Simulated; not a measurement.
Theory: DFT PBE, scalar-relativistic, plane waves, PAW. All cells share a 420 eV cutoff and Γ-centred k meshes spaced at most about 0.3 Å⁻¹ (about 0.25 or finer for metals, 2π included). Collinear spin in cells that started with moments and kept them past the coarse steps, no spin elsewhere.

Each of these unrelaxed guesses is relaxed in cell and atoms within its symmetry. A guess keeps its type if space group and coordination stay and the shape of the cell changes little (axis ratios within about 15 %, angles within 6°); the volume may change.

1. TiSn2Te3 (collinear spin from parallel moments)

```
CELL_PARAMETERS angstrom
5.89734 0.00000 0.00000
-2.94867 5.10725 0.00000
0.00000 0.00000 6.52015
ATOMIC_POSITIONS crystal
Ti 0.33333 0.66667 0.00000
Sn 0.00000 0.00000 0.50000
Sn 0.33333 0.66667 0.50000
Te 0.66667 0.33333 0.50000
Te 0.00000 0.00000 0.00000
Te 0.66667 0.33333 0.00000
```

2. TePtSe3

```
CELL_PARAMETERS angstrom
3.61206 2.08542 2.87175
-3.61206 2.08542 2.87175
0.00000 -4.17084 2.87175
ATOMIC_POSITIONS crystal
Te 0.50000 0.50000 0.50000
Pt 0.00000 0.00000 0.00000
Se 0.07803 0.50000 0.92197
Se 0.92197 0.07803 0.50000
Se 0.50000 0.92197 0.07803
```

3. Te3Pb4Se

```
CELL_PARAMETERS angstrom
-3.17448 3.17448 6.34896
3.17448 -3.17448 6.34896
3.17448 3.17448 -6.34896
ATOMIC_POSITIONS crystal
Te 0.75000 0.25000 0.50000
Te 0.25000 0.75000 0.50000
Te 0.00000 0.00000 0.00000
Pb 0.00000 0.50000 0.50000
Pb 0.75000 0.75000 0.00000
Pb 0.50000 0.00000 0.50000
Pb 0.25000 0.25000 0.00000
Se 0.50000 0.50000 0.00000
```

**Question.** Which keep their type?

**Answer.** Guesses 1 and 3 keep their type.

```
guess  kept  start group  end group  V start (Å³/atom)  V end  b/a and c/a, end over start  nearest neighbours start  nearest neighbours end
    1   yes        P-6m2      P-6m2               32.7   27.6                   1.00, 0.99          Sn 8, Te 8, Ti 8        Sn 8, Te 8, Ti 8
    2    no          R32        R32               26.0   25.2                   1.00, 1.31          Pt 6, Se 2, Te 3        Pt 6, Se 3, Te 3
    3   yes       I4/mmm     I4/mmm               32.0   34.2                   1.00, 1.00          Pb 6, Se 6, Te 6        Pb 6, Se 6, Te 6
```

Neighbours count within 15 % of an atom's shortest distance; end groups are read at 0.02 Å (0.05 Å in metals).

These runs have no spin–orbit coupling, which can matter for Pb, Pt and Te. Another magnetic order may lie lower. Cells relaxed within their symmetry can be saddle points.

Timing: 3 of the runs behind this (PBE cell relaxation; inputs of 5 to 8 atoms) needed 1.9 to 5.9 min of wall time each, on one thread of various AMD EPYC and Intel Xeon processors. Launch command: `dft run input.yaml --threads 1 --pin off --max-ram 2560MiB --backend cpu --events-out ev --progress --plain --runs-dir out`. The hosts were shared, and the program was a development build.
